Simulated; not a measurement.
## Run, Cs2CoS2

input.yaml

```yaml
crystal:
  lattice:
    - [0.0, 0.0, 6.456435]
    - [7.639208, 0.0, 0.0]
    - [3.819604, 6.936087, -3.228217]
  atoms:
    - { symbol: Co, position: [0.25, 0.0, 0.0] }
    - { symbol: Co, position: [0.75, 0.0, 0.0] }
    - { symbol: S, position: [0.9047, 0.2732, 0.8094] }
    - { symbol: S, position: [0.0953, 0.7268, 0.1906] }
    - { symbol: S, position: [0.5953, 0.0826, 0.1906] }
    - { symbol: S, position: [0.4047, 0.9174, 0.8094] }
    - { symbol: Cs, position: [0.1504, 0.1924, 0.3008] }
    - { symbol: Cs, position: [0.8496, 0.8076, 0.6992] }
    - { symbol: Cs, position: [0.3496, 0.4932, 0.6992] }
    - { symbol: Cs, position: [0.6504, 0.5068, 0.3008] }
  symmetry: { tolerance: 0.0003 }
kpoints:
  mp_grid: { grid: [6, 6, 6], shift: [0, 0, 0] }
  band_path:
    path:
      - [0.0, 0.0, 0.0]
      - [0.0, 0.0, 0.5]
      - [0.0, 0.34837262, 0.67418631]
      - [0.0, 0.65162738, 0.32581369]
      - [0.0, 0.0, 0.0]
      - [0.60830949, 0.0, -0.30415475]
      - [0.39169051, 0.0, 0.30415475]
      - [0.0, 0.0, 0.5]
      - [0.0, 0.0, 0.0]
      - [0.5, 0.5, 0.0]
      - [0.5, 0.5, 0.25]
    npoints: 6
magnetization:
  spin_polarized: false
scf:
  occupations: { method: fermi_dirac, width: 0.0336 }
  lower_state_search: "off"
  max_iter: 200
hamiltonian:
  pseudopotentials: { kind: paw }
  xc: pbe
basis:
  ecutwfc: 420
  fft_grid_basis: typed
output:
  forces: true
  stress: true
  eigenvalues: true
  bader: true
  populations: true
  elf: true
  write_potential: true
  volumetric_format: npy
  dos:
    e_range: [-12, 8]
    de: 0.05
    projected: { site_lists: { Co: [Co], Cs: [Cs], S: [S] } }
checkpoint:
  read: saved_state
```

The run starts from an earlier solution of this cell. 

Excerpt of what it printed:

```
SCF iter   1: F=—  Δρ=3.10e-3  dr2=2.98e-3
SCF iter   2: F=—  Δρ=5.52e-4  dr2=4.61e-4
SCF iter   3: F=—  Δρ=4.36e-4  dr2=2.60e-4
SCF iter   4: F=—  Δρ=1.55e-4  dr2=8.57e-5
SCF iter   5: F=—  Δρ=9.84e-5  dr2=3.26e-5
SCF iter   6: F=—  Δρ=4.15e-5  dr2=5.79e-6
SCF iter   7: F=—  Δρ=1.86e-5  dr2=9.19e-7
SCF iter   8: F=-36548.9384 eV  Δρ=2.47e-6  dr2=1.38e-8
Free energy (F): -36548.9384 eV
Harris-Foulkes:  -36548.9384 eV  (|F-HF|=2.68e-8)
Internal energy: -36548.8903 eV  (E = F + TS)
E sigma→0 (E₀):  -36548.9144 eV
Entropy (-TS):   -0.0481 eV (-4.808 meV/atom)
Fermi energy:    5.8697 eV
--- Forces (eV/Å), atoms counted from 1 ---
  atom   1  Co     0.0000     0.0000     0.0000
  atom   2  Co     0.0000     0.0000     0.0000
  atom   3  S     -1.3813     1.3468     0.0000
  atom   4  S      1.3813    -1.3468     0.0000
  atom   5  S     -1.3813    -1.3468     0.0000
  atom   6  S      1.3813     1.3468     0.0000
  atom   7  Cs    -0.1586    -0.1791     0.0000
  atom   8  Cs     0.1586     0.1791     0.0000
  atom   9  Cs    -0.1586     0.1791     0.0000
  atom  10  Cs     0.1586    -0.1791     0.0000
--- Stress (GPa, compression-positive) ---
       -4.1877       0.0000       0.0000
        0.0000      -3.6163       0.0000
        0.0000       0.0000      -4.9866
  P = ⅓ Tr σ = -4.2635 GPa (-42.635 kbar)
--- Löwdin populations: 10 sites ---
  site symbol       q [e]
     0     Co     16.4066
     1     Co     16.4066
     2      S      6.8679
     3      S      6.8679
     4      S      6.8679
     5      S      6.8679
     6     Cs      8.2265
     7     Cs      8.2265
     8     Cs      8.2265
     9     Cs      8.2265
  spilling = 0.0086 (of n_electrons = 94.0000)
--- Bader charges: 10 sites ---
  site symbol  charge [e]  shift [e]
     0     Co      0.5797     0.0049
     1     Co      0.5797     0.0049
     2      S     -1.0553     0.0025
     3      S     -1.0553     0.0025
     4      S     -1.0553     0.0025
     5      S     -1.0553     0.0025
     6     Cs      0.7655     0.0000
     7     Cs      0.7655     0.0000
     8     Cs      0.7655     0.0000
     9     Cs      0.7655     0.0000
```

Origin: a known structure type with other elements, at an estimated volume, so it need not be a known compound. Caveats: no spin polarisation, so a magnetic state may lie lower; atoms or cell far from equilibrium.

The run behind this (10 atoms in its input) took 3.4 min (wall time) on one thread (processor not recorded). The program was a development build.
